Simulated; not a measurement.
Level of theory: DFT PBE, scalar-relativistic, plane waves, PAW. Cutoff 420 eV, Γ-centred meshes of about 0.25 Å⁻¹ or finer for metals and 0.3 Å⁻¹ for insulators (2π included), Gaussian smearing. No spin polarisation.

All energies are static (0 K, no zero-point motion).

Compare these two cells of Ge₂TeO₄, each relaxed at this level.

A. Space group C2/m (No. 12), monoclinic, a = 14.815 Å, b = 3.272 Å, c = 4.895 Å, β = 104.0°. Around Ge lie 3 O at 1.93–2.02 Å; Te is surrounded by 6 O at 2.21 Å; around O on its first site lie 1 Ge at 1.93 Å and 2 Te at 2.21 Å; around O on its second site lie 2 Ge at 2.02 Å and 1 Te at 2.21 Å.

B. Space group P-42m (No. 111), tetragonal, a = 4.163 Å, c = 9.909 Å. Around Ge lie 4 O at 1.78 Å; Te has 4 Te at 4.16 Å and 4 O at 4.21 Å (long against covalent radii, as for large ions); O is surrounded by 2 Ge at 1.78 Å, 8 O at 2.90–2.94 Å, 4 Ge at 3.44 Å, 4 O at 4.16 Å and 1 Te at 4.21 Å.

Question: Which is lower in energy, and by how much?

Answer: B is lower, by 29 meV/atom. A has space group C2/m (No. 12), 16.4 Å³/atom and a gap of 0.57 eV on its mesh; B has space group P-42m (No. 111), 24.5 Å³/atom and no gap. Counting O atoms around Ge and Te (those within 1.25 times the shortest such distance or 1.15 times the sum of covalent radii, 1.27 where that leaves under three; a plus sign parts nearer from farther groups; the shortest distance is added where it exceeds 1.18 times the sum of covalent radii), A has Ge 3, Te 6 and B has Ge 4, Te 4+8 from 4.2 Å. Both come from trial cells of a structure search, whose lowest cell (P1, 25.2 Å³/atom) lies 184 meV/atom below the lower of the two.

The k mesh leaves some 4 meV/atom of noise in the energy of each metallic cell. Weakly bound directions are ill-defined at this level, which has no dispersion term (C2/m, P-42m), and this can change margins and order among such cells. Spin–orbit coupling, which can matter for Te, is left out. Kohn–Sham gaps at this level usually fall short of measured ones. The missing spin–orbit coupling can work the other way here. Te stands nearly free of neighbours here, and without spin polarisation the energy of such atoms comes out too high. B has imaginary phonons (to 101i cm⁻¹), so it is a saddle point at this level. A kick in its own cell came back all the same. With atoms moved at random, A (by 9 meV/atom) fell into a lower structure. Some structure types and database cells were kept out of the candidates from the start, so a known form may be missing.

Wall time of the runs, where recorded: PBE cell relaxation (2 runs, 7 atoms), 34 s to 5.3 min each on one thread; PBE phonon run, 5.1 min on 3 threads. They ran on Intel Xeon 6975P-C (Granite Rapids). Launch command of the longest: `dft run input.yaml --threads 1 --pin off --max-ram 2560MiB --backend cpu --events-out ev --progress --plain --runs-dir out`. The times give a sense of scale, and aren't a controlled comparison. The hosts were shared, and the program was a development build.
